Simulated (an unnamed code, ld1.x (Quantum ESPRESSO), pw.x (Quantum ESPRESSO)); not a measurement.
# Equation-of-state test of one PAW potential (aluminium)

ld1.x (Quantum ESPRESSO) 7.5 input, shortened:

```
&input
   title='Al', zed=13., rel=1, dft='PBE', iswitch=3,
   config='[Ne] 3s2 3p1 3d-2'
 /
 &inputp
   pseudotype=3, lpaw=.true., tm=.true., lloc=-2, rcloc=1.65,
   nlcc=.true., rcore=1.60,
   which_augfun='PSQ', rmatch_augfun_nc=.true.
 /
6
3S  1  0   2.00   0.00  2.25  2.50  0.0
3S  1  0   0.00   0.15  2.25  2.50  0.0
3P  2  1   1.00   0.00  1.35  1.85  0.0
3P  2  1   0.00   0.75  1.35  1.85  0.0
3D  3  2  -2.00   0.05  1.65  2.05  0.0
3D  3  2  -2.00   1.50  1.65  2.05  0.0
 &test
   configts(1)='3s2 3p1'
 /
```

Atomic tests: cutoffs needed: 6 Ry and 6 Ry (the cutoffs (Ry, on a coarse ladder) from which the occupation-weighted sum of valence levels, in a spherical-Bessel basis at the reference potential, stays within 10 and 1 mRy of its value at 400 Ry); ghost test: no extra level below or beside the all-electron valence levels (s, p, d, f tested) (spherical-Bessel basis up to 400 Ry, 20 bohr box); configuration tests: test run stopped at test 2 of 7 (negative rho).

Crystal test: bcc Al in pw.x 7.5, no spin, 14³ k-points, Fermi–Dirac smearing 0.01 Ry, cutoffs 40/320 Ry. The reference is all-electron LAPW (unnamed code) with the same functional, mesh and smearing; V0 and B0 come from Birch–Murnaghan fits to the pressures at five volumes. Errors are pseudo minus all-electron; Δ is the rms difference of the E(V) curves that follow from these fits, minima aligned, over ±6 % about the mean V0. Mesh and smearing are coarse, so the numbers serve the comparison and aren't converged zero-temperature values; the lattice is a test structure that the element need not adopt.

| V (Å³/atom) | P all-electron (GPa) | P pseudo (GPa) |
| --- | --- | --- |
| 16.098 | 4.02 | 4.12 |
| 16.521 | 1.91 | 1.99 |
| 16.945 | 0.07 | 0.14 |
| 17.369 | -1.53 | -1.49 |
| 17.792 | -2.94 | -2.90 |

All-electron: a0 = 3.237 Å (V0 = 16.96 Å³/atom), B0 = 68.4 GPa.

Pseudopotential: mean pressure error (GPa): +0.07; a0 (Å): 3.238; a0 error (%): +0.03; B0 error (%): +0.5; Δ (meV/atom): 0.2. Atomic configuration tests: test run stopped at test 2 of 7 (negative rho).

At the middle volume, how do free energy and pressure move when the wave cutoff is lowered (ecutrho held at 320 Ry)?

```
cutoff (Ry)  shift of F (meV/atom)  shift of P (GPa)
         18                   +3.5             -0.03
         24                   +0.9             -0.01
         32                   +0.1             -0.00
```

The run at the middle volume (104 k-points, 5 iterations) took about 6.8 s on one core of a shared host (Neoverse-V1, 32 threads, 247 GiB, load 19).
